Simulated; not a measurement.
**Ca₂AsI — XPS core lines**

Cell: a structure deposited in the COD, ions relaxed with PBE at fixed cell, repeated to a supercell; a hole's nearest image is 7.9 Å away.

Space group R-3m:H (No. 166); a = 4.3970, c = 22.2900 Å, γ = 120.00°.

| site | Wyckoff | site symmetry | x | y | z |
| --- | --- | --- | --- | --- | --- |
| Ca1 | 6c | 3m | 0.0000 | 0.0000 | 0.2313 |
| As9 | 3b | -3m | 0.0000 | 0.0000 | 0.5000 |
| I13 | 3a | -3m | 0.0000 | 0.0000 | 0.0000 |

One atom of each set is listed; the run and its k-mesh use a cell of 16 atoms with edges of 7.85, 15.70, 15.70 Å.

All values are calculated (DFT, PBE, plane waves and PAW, scalar-relativistic, 420 eV cutoff, Γ-centred 5×3×3 k-points, fixed occupations), not measured.

Each value is a total-energy difference between the cell with one core hole and the ground state (ΔSCF), counted from the top of the valence band. The cell with the hole is spin-polarised, as the shell with the hole is left with one unpaired spin. The periodic images are corrected with the calculated ε∞ = 6.44, 6.44, 5.88.

(1) Give the Ca 2p, As 3d, I 3d lines of each distinct site.

The program doubts some values: the cell is too small to check the potential alignment. Absolute PBE values can be off by an eV or more, and the 3d and 4f lines of heavy atoms by several eV. Multiplets, satellites and widths aren't calculated.

Hardware: 1 thread of Intel Xeon Processor @ 2.70GHz (x86_64; 62 cores open to the job, memory cap 3.0 GiB, no GPU), a shared host with a load of 0.8 a core. Wall time 26 min, CPU time 26 min, peak memory 1.9 GiB.

## Answers

(1) 

| line | atom | first shell | E_B (eV) | j = l + ½ / j = l − ½ (eV) |
| --- | --- | --- | --- | --- |
| Ca 2p | 1 | 3 As at 2.92 Å, 3 I at 3.41 Å | 344.9 | 343.7 / 347.3 |
| As 3d | 9 | 6 Ca at 2.92 Å | 39.2 | 39.0 / 39.6 |
| I 3d | 13 | 6 Ca at 3.41 Å | 620.1 | 615.6 / 627.0 |

For p, d and f shells E_B is the weighted mean of the two lines, whose splitting comes from the free atom's Dirac orbitals.
